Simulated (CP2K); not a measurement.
TiS in CP2K: the effect of functional

TiS:

```xyz
2
Lattice="3.6087 0.0000 0.0000 -1.8043 3.1252 0.0000 0.0000 0.0000 3.5219" Properties=species:S:1:pos:R:3 pbc="T T T"
Ti    0.0000    0.0000    0.0000
S     1.8043    1.0417    1.7609
```

The cell comes from a database or a generator and needn't be the stable form of this composition.

Alike in all runs:

| Property | Result |
| --- | --- |
| Program | CP2K 2026.2 |
| Task | single point |
| Potentials or basis | POTENTIAL_UZH Ti GTH-PBE-q12, S GTH-PBE-q6; TZVP-MOLOPT-PBE-GTH basis |
| Density cutoff | 9184 eV |
| k mesh | 9 × 9 × 8 |
| Occupations | fermi-dirac, width 0.05 eV |
| Spin | no spin polarisation |

```csv
functional,pressure (GPa)
LDA,-26.7
PBEsol,-24.7
optB88-vdW,?
AM05,-24.5
BEEF-vdW,-19.8
TASK,-18.0
```

Problem. What does the run with functional optB88-vdW give?

Solution. Pressure -21.1 GPa.

Caveats: the potentials were made for another functional, which shifts forces and pressure; the basis of atomic orbitals isn't converged, which shifts pressures, moduli and gaps.

Runs at the PBE level aren't shown here.

Wall time of the runs with 2 atoms in the input: LDA single point, 43 s; AM05 single point, 44 s; PBEsol single point, 44 s; optB88-vdW single point, 45 s; BEEF-vdW single point, 50 s; TASK single point, 2 min. They ran on one thread of Arm Neoverse V1. This isn't a like-for-like benchmark. The hosts were shared with other jobs.
